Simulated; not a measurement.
Level of theory: DFT PBE, scalar-relativistic, plane waves, PAW. All cells share a 420 eV cutoff and Γ-centred k meshes spaced at most about 0.3 Å⁻¹ (about 0.25 or finer for metals, 2π included). No spin polarisation.

These are static total energies at zero pressure.

Two relaxed structures of Mg₃Zn₂Te₅:

A.

```cif
data_structure
_symmetry_space_group_name_H-M 'I4/mmm'
_symmetry_Int_Tables_number 139
_cell_length_a 4.1631
_cell_length_b 4.1631
_cell_length_c 29.6825
_cell_angle_alpha 90.000
_cell_angle_beta 90.000
_cell_angle_gamma 90.000
_cell_volume 514.44
loop_
_atom_site_label
_atom_site_type_symbol
_atom_site_symmetry_multiplicity
_atom_site_Wyckoff_symbol
_atom_site_fract_x
_atom_site_fract_y
_atom_site_fract_z
_atom_site_occupancy
Mg1 Mg 4 e 0.50000 0.50000 0.20038 1
Mg2 Mg 2 b 0.50000 0.50000 0.00000 1
Zn1 Zn 4 e 0.50000 0.50000 0.40159 1
Te1 Te 4 e 0.50000 0.50000 0.30137 1
Te2 Te 4 e 0.00000 0.00000 0.40048 1
Te3 Te 2 a 0.00000 0.00000 0.00000 1
```

B.

```cif
data_structure
_symmetry_space_group_name_H-M 'R-3m:H'
_symmetry_Int_Tables_number 166
_cell_length_a 4.1623
_cell_length_b 4.1623
_cell_length_c 51.4112
_cell_angle_alpha 90.000
_cell_angle_beta 90.000
_cell_angle_gamma 120.000
_cell_volume 771.36
loop_
_atom_site_label
_atom_site_type_symbol
_atom_site_symmetry_multiplicity
_atom_site_Wyckoff_symbol
_atom_site_fract_x
_atom_site_fract_y
_atom_site_fract_z
_atom_site_occupancy
Mg1 Mg 6 c 0.00000 0.00000 0.29950 1
Mg2 Mg 3 b 0.33333 0.66667 0.16667 1
Zn1 Zn 6 c 0.66667 0.33333 0.23303 1
Te1 Te 6 c 0.33333 0.66667 0.26491 1
Te2 Te 6 c 0.00000 0.00000 0.20119 1
Te3 Te 3 a 0.00000 0.00000 0.00000 1
```

Problem. Which placement of the atoms is lower in energy, and by how much?

Solution. A is lower, by 9 meV/atom. The two share one framework of sites and differ in which element sits where. A has Mg and Zn ordered on rock salt sites, space group I4/mmm (No. 139), 25.7 Å³/atom and no gap on its mesh; B has Mg and Zn ordered on rock salt sites, space group R-3m (No. 166), 25.7 Å³/atom and no gap. Counting Te atoms around Mg and Zn (those within 1.25 times the shortest such distance or 1.15 times the sum of covalent radii, 1.27 where that leaves under three), A and B both have Mg 6, Zn 6. In A, Mg on a site of symmetry 4mm has 6 Te at 2.94–3.00 Å; Zn has 6 Te at 2.92–2.97 Å; Te on a site of symmetry 4mm has 5 Mg at 2.94–3.00 Å and 1 Zn at 2.97 Å; 3 more sites not described. In B, around Mg on a site of symmetry 3m lie 6 Te at 2.97–2.99 Å; around Zn lie 6 Te at 2.91 Å; around Te on a site of symmetry 3m lie 3 Zn at 2.91 Å and 3 Mg at 2.99 Å; 3 more sites not described. Both come from invented guesses.

The k mesh leaves some 4 meV/atom of noise in the energy of each metallic cell. Spin–orbit coupling, which can matter for Te, is left out. Cells relaxed within their symmetry can be saddle points.
